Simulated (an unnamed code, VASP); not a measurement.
# Cross-check of AlGaN2 (alpha-NaFeO2 type (invented)) between VASP and the unnamed code

Wanted: the spread between two codes on one cell, functional and k mesh. The cell is generated by rule, not measured, and may not be a known phase. The cell is taken from a series of runs on this material, whose earlier steps may have relaxed, scaled, displaced or heated it; both programs get it as it stands.

Main program and level: unnamed code; plane waves, with VASP 6.6.1 beside it; PBEsol.

### 1. Set-up

Symmetry: R-3m, No. 166, trigonal system. Conventional cell: a = 2.924 Å, b = 2.924 Å, c = 14.326 Å, α = 90.00°, β = 90.00°, γ = 120.00°. Nearest to Al lie 6 N at 2.04 Å. Nearest to Ga lie 6 N at 2.10 Å. Nearest to N lie 3 Al at 2.04 Å and 3 Ga at 2.10 Å. Farther neighbours and most contacts between anions are not listed.

### 2. VASP: zone-centre phonons, PBEsol

Second derivatives magnify differences that forces hide, and they need a tight electronic threshold.

Lines of VASP's logs that name or quote its potential files are left out.

Input file INCAR:

```
SYSTEM = AlGaN2
PREC = Accurate
ENCUT = 600
EDIFF = 1E-08
NELM = 120
ISMEAR = -1
SIGMA = 0.05
LREAL = .FALSE.
ALGO = Normal
GGA = PS
NELECT = 26.4
NBANDS = 19
LORBIT = 11
LWAVE = .FALSE.
LCHARG = .FALSE.
ISIF = 2
IBRION = 8
LASPH = .TRUE.
GGA_COMPAT = .FALSE.
KPAR = 2
```

Input file POSCAR:

```
AlGaN2
1.0
    1.4621514203      0.8441735161      4.7754313581
   -1.4621514203      0.8441735161      4.7754313581
    0.0000000000     -1.6883470322      4.7754313581
Al Ga N
1 1 2
Direct
    0.0000000000      0.0000000000      0.0000000000
    0.5000000000      0.5000000000      0.5000000000
    0.2534041607      0.2534041607      0.2534041607
    0.7465958393      0.7465958393      0.7465958393
```

Input file KPOINTS:

```
Automatic mesh
0
Gamma
12 12 12
0 0 0
```

The projector-augmented-wave data sets are Al, Ga_d and N (PBE family, release 64).

The run is started by

```sh
> mpirun -np 2 vasp_std
```

Numbers of over 12 decimals in the logs are rounded to 6 here.

Log:

```text
[banner, memory and clock lines left out]
running    2 mpi-ranks, on    1 nodes
 distrk:  each k-point on    1 cores,    2 groups
 distr:  one band on    1 cores,    1 groups

 POSCAR found type information on POSCAR AlGaN
 POSCAR found :  3 types and       4 ions
|                                                                             |
|               ----> ADVICE to this user running VASP <----                  |
|                                                                             |
|     You enforced a specific xc type in the INCAR file but a different       |
|     [... a line on the potential file left out ...]
|     I HOPE YOU KNOW WHAT YOU ARE DOING!                                     |
|                                                                             |

 LDA part: xc-table for (Slater+PW92), standard interpolation
 POSCAR, INCAR and KPOINTS ok, starting setup
 FFT: planning ... GRIDC
 FFT: planning ... GRID_SOFT
 FFT: planning ... GRID
 WAVECAR not read
 entering main loop
       N       E                     dE             d eps       ncg     rms          rms(c)
DAV:   1     0.206611421339E+03    0.20661E+03   -0.13970E+04  7612   0.237E+03
DAV:   2    -0.309285175964E+01   -0.20970E+03   -0.19986E+03  7868   0.488E+02
DAV:   3    -0.254987613507E+02   -0.22406E+02   -0.22008E+02  8473   0.130E+02
DAV:   4    -0.261873989604E+02   -0.68864E+00   -0.68493E+00  9602   0.231E+01
DAV:   5    -0.261985208667E+02   -0.11122E-01   -0.11096E-01  9295   0.280E+00BRMIX: very serious problems
 the old and the new charge density differ
 old charge density:    26.00000 new   26.40000
BRMIX: very serious problems
 the old and the new charge density differ
 old charge density:    26.00000 new   26.40000
    0.103E+01
DAV:   6    -0.227391612020E+02    0.34594E+01   -0.11992E+01 11327   0.540E+01    0.337E+00
DAV:   7    -0.227686978757E+02   -0.29537E-01   -0.10760E+00  7993   0.921E+00    0.237E+00
DAV:   8    -0.227389635106E+02    0.29734E-01   -0.12418E-01 10258   0.361E+00    0.588E-01
DAV:   9    -0.227310462709E+02    0.79172E-02   -0.23383E-02 10801   0.221E+00    0.289E-01
DAV:  10    -0.227307569952E+02    0.28928E-03   -0.58041E-03  8970   0.681E-01    0.999E-02
DAV:  11    -0.227307288333E+02    0.28162E-04   -0.40755E-04  8932   0.175E-01    0.195E-02
DAV:  12    -0.227307293435E+02   -0.51027E-06   -0.89693E-06  9079   0.401E-02    0.102E-02
DAV:  13    -0.227307289896E+02    0.35395E-06   -0.11942E-06 10606   0.117E-02    0.421E-03
DAV:  14    -0.227307287909E+02    0.19872E-06   -0.54959E-07  8979   0.579E-03    0.836E-04
DAV:  15    -0.227307287541E+02    0.36785E-07   -0.37421E-08  8823   0.164E-03    0.345E-04
DAV:  16    -0.227307287583E+02   -0.41609E-08   -0.18906E-09  5045   0.102E-03
   1 F= -.22730729E+02 E0= -.22728906E+02  d E =-.364648E-02
 Linear response reoptimize wavefunctions to high precision
DAV:   1    -0.227307287613E+02   -0.30109E-08   -0.72848E-10  5041   0.338E-04
DAV:   2    -0.227307287613E+02   -0.45475E-11   -0.12906E-10  4818   0.113E-04
 Linear response DOF=           6
 Linear response progress:
  Degree of freedom:   1/  6
       N       E                     dE             d eps       ncg     rms          rms(c)
RMM:   1    -0.657533157289E-02   -0.65753E-02   -0.53571E-03 43402   0.624E-01
RMM:   2    -0.545630246777E-02    0.11190E-02   -0.73048E-04 34994   0.211E-01    0.622E-02
RMM:   3    -0.542990043367E-02    0.26402E-04   -0.10009E-04 37908   0.720E-02    0.356E-02
RMM:   4    -0.546150909178E-02   -0.31609E-04   -0.34593E-05 36754   0.380E-02    0.686E-03
RMM:   5    -0.546651797277E-02   -0.50089E-05   -0.23043E-06 39067   0.118E-02    0.254E-03
RMM:   6    -0.546651491551E-02    0.30573E-08   -0.20266E-07 38305   0.327E-03    0.969E-04
RMM:   7    -0.546594366280E-02    0.57125E-06   -0.18485E-08 38299   0.104E-03    0.191E-04
RMM:   8    -0.546589819556E-02    0.45467E-07    0.29194E-10 39693   0.313E-04    0.110E-04
RMM:   9    -0.546591458331E-02   -0.16388E-07    0.35027E-09 39614   0.102E-04    0.416E-06
RMM:  10    -0.546591020972E-02    0.43736E-08    0.27385E-09 40285   0.390E-05    0.617E-06
 first order change of Fermi-energy   0.53264E-06
 force on displaced ion       1 direction 1 :  -6.668   0.000   0.000
 Linear response progress:
  Degree of freedom:   2/  6
       N       E                     dE             d eps       ncg     rms          rms(c)
RMM:   1    -0.215382305284E-01   -0.21538E-01    0.33333E-02 17949   0.155E+00
RMM:   2    -0.111857643837E-01    0.10352E-01   -0.50873E-03 13479   0.581E-01    0.879E-02
RMM:   3    -0.110244404624E-01    0.16132E-03   -0.56161E-04 15059   0.193E-01    0.433E-02
RMM:   4    -0.109140267716E-01    0.11041E-03   -0.12472E-04 14685   0.782E-02    0.134E-02
RMM:   5    -0.109055693225E-01    0.84574E-05   -0.21394E-05 15358   0.273E-02    0.504E-03
RMM:   6    -0.109067490936E-01   -0.11798E-05   -0.16542E-06 15195   0.816E-03    0.316E-03
RMM:   7    -0.109086940321E-01   -0.19449E-05   -0.49331E-07 15367   0.336E-03    0.575E-04
RMM:   8    -0.109089183132E-01   -0.22428E-06   -0.12700E-07 15270   0.999E-04    0.322E-04
RMM:   9    -0.109092053328E-01   -0.28702E-06   -0.62766E-08 15176   0.370E-04    0.113E-04
RMM:  10    -0.109092603337E-01   -0.55001E-07   -0.56751E-08 15849   0.139E-04    0.225E-05
RMM:  11    -0.109092586820E-01    0.16517E-08   -0.33033E-08 15634   0.506E-05    0.701E-06
 first order change of Fermi-energy   0.10339E-04
 force on displaced ion       1 direction 3 :   0.000  -0.000 -20.943
 Linear response progress:
  Degree of freedom:   3/  6
       N       E                     dE             d eps       ncg     rms          rms(c)
RMM:   1    -0.158598792734E+00   -0.15860E+00    0.33045E-01 22557   0.933E+00
RMM:   2    -0.157666928916E+00    0.93186E-03   -0.36808E-02 34833   0.166E+00    0.436E-02
RMM:   3    -0.157776998263E+00   -0.11007E-03   -0.28847E-03 37103   0.407E-01    0.273E-02
RMM:   4    -0.157429793647E+00    0.34720E-03   -0.24178E-04 38934   0.120E-01    0.256E-03
RMM:   5    -0.157429981112E+00   -0.18746E-06   -0.26110E-05 40570   0.377E-02    0.162E-03
RMM:   6    -0.157428157226E+00    0.18239E-05   -0.35975E-06 40538   0.131E-02    0.313E-04
RMM:   7    -0.157428700189E+00   -0.54296E-06    0.10447E-08 40779   0.512E-03    0.209E-04
RMM:   8    -0.157428526800E+00    0.17339E-06   -0.93512E-07 40754   0.219E-03    0.459E-05
RMM:   9    -0.157428409440E+00    0.11736E-06   -0.76842E-07 41207   0.101E-03    0.173E-05
RMM:  10    -0.157428327471E+00    0.81968E-07   -0.58960E-07 41115   0.523E-04    0.555E-06
RMM:  11    -0.157428292112E+00    0.35359E-07   -0.37465E-07 41739   0.302E-04    0.283E-06
RMM:  12    -0.157428286427E+00    0.56848E-08   -0.35389E-07 41606   0.195E-04    0.109E-06
RMM:  13    -0.157428279424E+00    0.70034E-08   -0.19482E-07 39301   0.139E-04    0.136E-06
RMM:  14    -0.157428287719E+00   -0.82949E-08   -0.17552E-07 40707   0.107E-04    0.463E-06
RMM:  15    -0.157428284778E+00    0.29404E-08   -0.12563E-07 39588   0.878E-05    0.250E-06
RMM:  16    -0.157428285622E+00   -0.84343E-09   -0.99481E-08 39672   0.757E-05    0.142E-06
 first order change of Fermi-energy   0.17110E-06
 force on displaced ion       2 direction 1 :  -3.808   0.000   0.000
 Linear response progress:
  Degree of freedom:   4/  6
       N       E                     dE             d eps       ncg     rms          rms(c)
RMM:   1    -0.182428625817E+00   -0.18243E+00    0.31675E-01  9475   0.927E+00
RMM:   2    -0.172915265148E+00    0.95134E-02   -0.39622E-02 13741   0.163E+00    0.879E-02
RMM:   3    -0.172479474993E+00    0.43579E-03   -0.44838E-03 14542   0.424E-01    0.540E-02
RMM:   4    -0.172053761808E+00    0.42571E-03   -0.47204E-04 14901   0.138E-01    0.214E-02
RMM:   5    -0.171905310349E+00    0.14845E-03   -0.11575E-04 15381   0.573E-02    0.755E-03
RMM:   6    -0.171916567303E+00   -0.11257E-04   -0.15595E-05 15697   0.164E-02    0.321E-03
RMM:   7    -0.171917213372E+00   -0.64607E-06   -0.28446E-06 15157   0.620E-03    0.926E-04
RMM:   8    -0.171917806999E+00   -0.59363E-06   -0.12663E-06 15333   0.242E-03    0.233E-04
RMM:   9    -0.171916296805E+00    0.15102E-05   -0.38942E-07 16130   0.841E-04    0.131E-04
RMM:  10    -0.171916338641E+00   -0.41836E-07   -0.48397E-08 15690   0.354E-04    0.313E-05
RMM:  11    -0.171916281994E+00    0.56647E-07   -0.14406E-08 16190   0.154E-04    0.568E-06
RMM:  12    -0.171916287300E+00   -0.53064E-08   -0.91721E-09 16380   0.889E-05    0.585E-06
 first order change of Fermi-energy  -0.25510E-05
 force on displaced ion       2 direction 3 :   0.000  -0.000 -21.312
 Linear response progress:
  Degree of freedom:   5/  6
       N       E                     dE             d eps       ncg     rms          rms(c)
RMM:   1    -0.234747245956E+00   -0.23475E+00    0.15090E-01 84980   0.323E+00
RMM:   2    -0.231032597977E+00    0.37146E-02   -0.79849E-03 61728   0.870E-01    0.149E-01
RMM:   3    -0.232201500753E+00   -0.11689E-02   -0.13045E-03 67516   0.278E-01    0.756E-02
RMM:   4    -0.233803199651E+00   -0.16017E-02   -0.53928E-04 65161   0.144E-01    0.189E-02
RMM:   5    -0.233847476245E+00   -0.44277E-04   -0.27631E-05 71262   0.396E-02    0.218E-03
RMM:   6    -0.233818939260E+00    0.28537E-04   -0.12437E-06 69136   0.918E-03    0.129E-03
RMM:   7    -0.233809186571E+00    0.97527E-05   -0.12409E-07 71447   0.263E-03    0.186E-04
RMM:   8    -0.233811010164E+00   -0.18236E-05   -0.25895E-08 70318   0.758E-04    0.660E-05
RMM:   9    -0.233809798934E+00    0.12112E-05   -0.22062E-08 72102   0.279E-04    0.161E-05
RMM:  10    -0.233810049275E+00   -0.25034E-06   -0.20266E-09 72941   0.130E-04    0.235E-06
RMM:  11    -0.233810044609E+00    0.46667E-08   -0.10997E-08 75527   0.816E-05    0.191E-06
 first order change of Fermi-energy  -0.17589E-04
 force on displaced ion       3 direction 1 :  -6.623   0.003  -0.000
 Linear response progress:
  Degree of freedom:   6/  6
       N       E                     dE             d eps       ncg     rms          rms(c)
RMM:   1    -0.254019409134E+00   -0.25402E+00    0.18169E-01 16932   0.334E+00
RMM:   2    -0.250198349819E+00    0.38211E-02   -0.10181E-02 13498   0.873E-01    0.153E-01
RMM:   3    -0.251014137958E+00   -0.81579E-03   -0.23436E-03 14444   0.351E-01    0.693E-02
RMM:   4    -0.252065566374E+00   -0.10514E-02   -0.57677E-04 14496   0.145E-01    0.223E-02
RMM:   5    -0.252301449127E+00   -0.23588E-03   -0.34519E-05 15080   0.464E-02    0.857E-03
RMM:   6    -0.252390527882E+00   -0.89079E-04   -0.28278E-06 14919   0.139E-02    0.265E-03
RMM:   7    -0.252393320405E+00   -0.27925E-05   -0.36439E-07 14983   0.512E-03    0.764E-04
RMM:   8    -0.252389613346E+00    0.37071E-05   -0.11535E-08 15523   0.154E-03    0.332E-04
RMM:   9    -0.252388579056E+00    0.10343E-05   -0.30585E-08 15684   0.592E-04    0.846E-05
RMM:  10    -0.252388505289E+00    0.73767E-07   -0.18794E-08 15409   0.245E-04    0.193E-05
RMM:  11    -0.252388617108E+00   -0.11182E-06   -0.21615E-08 15783   0.125E-04    0.820E-06
RMM:  12    -0.252388541404E+00    0.75704E-07   -0.22423E-08 15719   0.889E-05    0.350E-06
RMM:  13    -0.252388554446E+00   -0.13043E-07   -0.15552E-08 16084   0.756E-05    0.901E-07
RMM:  14    -0.252388553561E+00    0.88547E-09   -0.30989E-08 16138   0.699E-05    0.557E-07
 first order change of Fermi-energy  -0.21554E+01
 force on displaced ion       3 direction 3 :   0.000  -0.000 -12.002
 Linear response finished
```

(Continued in part 2 of 2.)

[Lines on the potential files, build, host, timing and source positions are cut from VASP's logs without a mark.]

[Logs are printed without paths, hosts, clocks, repeated set-up lines and the standing remarks that a program may print on its own settings, such as how far it seeks lower states.]

[Hosts, paths, dates, database ids (printed as entryN), source tags and the programs' standing remarks are cut or masked in the printed files.]

[VASP runs that did not converge can be left out without a line of their own.]
